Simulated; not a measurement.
# Structures of InB: which is lowest?

Plane-wave DFT with scalar-relativistic PAW potentials, cutoff 500 eV, Γ-centred meshes chosen by cell and gap, Gaussian smearing with energies taken to zero width. Every cell was relaxed (cell and atoms) in a run of its own, within the symmetry of its start. Functional: r2SCAN.

Relaxed structures (starts from databases or built by putting these elements on another compound's sites):
A. P4/nmm, 4 atoms in the computed cell, a = 2.889 Å, c = 7.950 Å; sites (symmetry × multiplicity) In 4mm × 2, B -4m2 × 2; start: built
B. Pnma, 8 atoms in the computed cell, a = 6.982 Å, b = 3.141 Å, c = 6.230 Å; sites (symmetry × multiplicity) In .m. × 4, B .m. × 4; start: built

Problem. Rank them by energy. Could pressure change the order?

Solution.
| structure | group | E − E(lowest) (meV/atom) | V (Å³/atom) | gap on mesh (eV) |
| --- | --- | --- | --- | --- |
| B | Pnma | 0.0 | 17.08 | 0.00 |
| A | P4/nmm | 544 | 16.58 | 0.00 |

B is lowest, 544 meV/atom under A. The two lowest differ in volume by under 3 %, too little for a first-order estimate of what pressure does to that pair (other pairs aren't weighed here); with rigid cells even 3 % in favour of the higher one would need about 170 GPa. Other structures may lie lower than all of these, and vibrations aren't counted.

Run times: of two timed runs behind this (r2SCAN cell relaxation; inputs of 4 to 8 atoms), the shorter needed 1.8 min of wall time and the longer 6.8 min, on one thread (processor not recorded). The program was a development build.
